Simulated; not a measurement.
## Which arrangement of a defect in rocksalt MgO is lowest?

Calculated with an electronic-structure code (density functional theory, PAW, plane waves); no spin–orbit coupling unless a column names it. Supercell O32NaMg32, charge +1, a = 8.429 Å, b = 8.429 Å, c = 8.429 Å, α = 90.00°, β = 90.00°, γ = 90.00°, the single k point (¼, ¼, ¼) without its symmetry partners. All starts hold the same atoms, so total energies compare directly. Each was relaxed with PBEsol in a fixed cell; other functionals are single points on PBEsol atoms.

Starts (places in fractions of the cell):
- start 1: Na started on an O site and O started in the widest void, 1.82 Å apart on the ideal sites at (0.250, 0.500, 0.500; 0.125, 0.375, 0.375)
- start 2: Na started in the widest void at (0.375, 0.375, 0.375)
- start 3: Na started on a Mg site and Mg started in the widest void, 3.49 Å apart on the ideal sites at (0.500, 0.500, 0.500; 0.375, 0.125, 0.375)
- start 4: Na started at a second open point at (0.125, 0.375, 0.375)

Which start is likely to end lowest, and by about how much?

PBEsol: start 1, start 2, start 4 (one structure), by 1.04 eV over the next; r²SCAN: start 1, start 2, start 4 (one structure), by 1.04 eV over the next; HSE06: start 1, start 2, start 4 (one structure), by 1.00 eV over the next.

| start | PBEsol energy above the lowest (eV) | r²SCAN energy above the lowest (eV) | HSE06 energy above the lowest (eV) | moment (μB; PBEsol, HSE06) | nearest atoms at the end (Å) |
| --- | --- | --- | --- | --- | --- |
| start 1 | 0.00 | 0.00 | 0.00 | 0 (no spin) | O 1.96, O 1.96, O 1.96, O 1.96 |
| start 2 | 0.00 | 0.00 | 0.00 | 0 (no spin) | O 1.96, O 1.96, O 1.96, O 1.96 |
| start 3 | 1.04 | 1.04 | 1.00 | 0 (no spin) | O 2.20, O 2.21, O 2.21, O 2.22 |
| start 4 | 0.00 | 0.00 | 0.00 | 0 (no spin) | O 1.95, O 1.96, O 1.96, O 1.96 |

The functionals agree on the lowest. By HSE06 the Boltzmann weight of the second against the lowest is about 1e-05 at 1000 K, before site counts and vibrations. In start 1 an atom moved over 1.2 Å, so the end is another structure than the start's name says.

Nearest atoms count from the first placed atom, else from the first vacant site. Each end is a point of small forces, not tested as a minimum, and a lower structure may exist that no start reached.

Wall times with 65 atoms in the input: r2SCAN single point (4 runs), 2.3 to 3.5 s each; PBEsol relaxation (4 runs), 3.1 to 9 s each; HSE06 single point (4 runs), 8.9 to 9.6 s each. They ran on one NVIDIA GB200 GPU, with 8 threads of Arm Neoverse V2. Launch command: `dft run in.yaml --threads 8 --pin off --max-ram 118750MiB --runs-dir r --events-out ev --progress --plain --backend cuda --devices 0, --max-vram 170GiB`. This isn't a like-for-like benchmark. The hosts were shared, and the program was a development build.
